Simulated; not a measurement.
Input

```yaml
crystal:
  lattice:
    - [7.3469251193, 0.0, 0.0]
    - [-3.6734625597, 6.362623793, 0.0]
    - [0.0, 0.0, 4.3818347891]
  atoms:
    - { symbol: K, position: [1.0, 1.0, 0.0] }
    - { symbol: K, position: [0.3333333333, 0.6666666667, 0.5] }
    - { symbol: K, position: [0.6666666667, 0.3333333333, 0.5] }
hamiltonian:
  xc: pbe
  pseudopotentials:
    kind: paw
    paw:
      K: "pseudopotentials/K.paw"
basis:
  ecutwfc: 420
  fft_grid_basis: typed
kpoints:
  mp_grid: { grid: [7, 7, 9], shift: [0, 0, 0] }
magnetization:
  spin_polarized: false
scf:
  occupations: { method: fermi_dirac, width: 0.1 }
output:
  stress: true
```

Output

```
Engine: dft, x86_64-unknown-linux-gnu
Pseudopotentials: kind: paw
Pseudopotential: K, paw, valence charge 9, recommended cutoff 420 eV (normal) 
Functional definition: PBE
  parameter kappa = 0.804
  parameter beta = 0.06672455060314922
  exchange = pbe_x(kappa = kappa, mu = beta*pi^2/3)
  correlation = pbe_c(beta = beta)
Crystal: 3 atoms, lattice volume = 204.832 Å³
Basis set: ecut = 420 eV, 4035 PW (Γ)
Bands: 18, of which v1, the nominal top of the filled ones, is band 14 counted from 1 (13 counted from 0)
Symmetry: 24 space group operations
Space group: P6/mmm (ITA 191), of the structure as read, at distance tolerance 5.9e-5 Å
k-points: 40 of 441
Non-local potential: K, projectors of the file, l = 0: 3, l = 1: 2, l = 2: 2
PAW form: soft (Blöchl's): semilocal exchange-correlation on the pseudo side does not see the compensation charge
PAW one-centre angular grid: K, 110 points (default); XC on 64 Gauss nodes
Initial density: superposition of atomic densities (neutral atoms: chi_scale 0, normalization atom), corrected by the library's trained network
Initial wavefunctions: pseudopotential atomic-orbital guess
Functional: x = pbe(κ = 0.804, μ = 0.2195149727645171), c = pbe(β = 0.06672455060314922)
SCF iter   1: F=—  HF=-4613.346601 eV  |F-HF|=—  |Δ(HF+E_count)|=         —  Δρ=3.07e-4  dr2=2.50e-4  ethr=1.77e-3  ⟨swp⟩=6.2  Hψ=4016  notcnv=0
SCF iter   2: F=—  HF=-4613.345768 eV  |F-HF|=—  |Δ(HF+E_count)|=   8.33e-4  Δρ=2.05e-4  dr2=1.49e-4  ethr=9.25e-7  ⟨swp⟩=2.0  Hψ=1604  notcnv=0
SCF iter   3: F=—  HF=-4613.345872 eV  |F-HF|=—  |Δ(HF+E_count)|=   1.04e-4  Δρ=1.38e-4  dr2=3.28e-5  ethr=5.52e-7  ⟨swp⟩=2.0  Hψ=1272  notcnv=0
SCF iter   4: F=—  HF=-4613.345815 eV  |F-HF|=—  |Δ(HF+E_count)|=   5.73e-5  Δρ=4.81e-5  dr2=9.26e-6  ethr=1.21e-7  ⟨swp⟩=3.0  Hψ=1340  notcnv=0
SCF iter   5: F=—  HF=-4613.345813 eV  |F-HF|=—  |Δ(HF+E_count)|=   1.81e-6  Δρ=1.83e-5  dr2=1.38e-6  ethr=3.43e-8  ⟨swp⟩=3.0  Hψ=1322  notcnv=0
SCF iter   6: F=-4613.345812 eV  HF=-4613.345812 eV  |F-HF|=1.25e-8  |Δ(HF+E_count)|=   4.80e-7  Δρ=3.02e-6  dr2=5.07e-8  ethr=3.70e-10  ⟨swp⟩=2.3  Hψ=2854  notcnv=0
SCF 1 converged in 6 iterations: F = -4613.345812 eV  dr2 = 5.07e-8
SCF converged after 6 iterations
Free energy (F): -4613.345812 eV
Harris-Foulkes:  -4613.345812 eV  (|F-HF|=1.25e-8)
Internal energy: -4613.272770 eV  (E = F + TS)
E sigma→0 (E₀):  -4613.309291 eV
Entropy (-TS):   -0.073043 eV (-24.348 meV/atom)
Fermi energy:    2.084361 eV
--- Per-component energies (eV) ---
  E_band       = -419.461741
  E_kinetic    = 757.264468
  E_local      = -2216.263702  (includes V_loc(G=0)·N_el)
  E_nonlocal   = 38.965810
  E_hartree    = 788.481979
  E_xc         = -401.650469
  E_vxc        = -489.620896  (∫ρ·V_xc dr)
  E_paw        = -2345.610391  (= ΣΔE_a)
  E_vpaw       = -86.777873  (= ΣTr[D̂ρ^β])
  E_aug_tail   = -0.000010  (compensation charges beyond the density's cutoff)
  E_ewald      = -1234.460454
  E_smearing   = -0.073043  (= −TS)
  E_closure    = -0.000000  (closes the sum)
  Σ components = -4613.345812   (vs F -4613.345812, Δ=0.00e0)
--- Stress (GPa, compression-positive) ---
        0.350354       0.000000      -0.000000
        0.000000       0.350354      -0.000000
       -0.000000      -0.000000       0.354330
  P = ⅓ Tr σ = 0.3517 GPa (3.517 kbar)
```

Time and hardware: the PBE equation of state behind this (3 atoms in its input) took 10 s (wall time) on one thread (processor not recorded). The program was a development build.
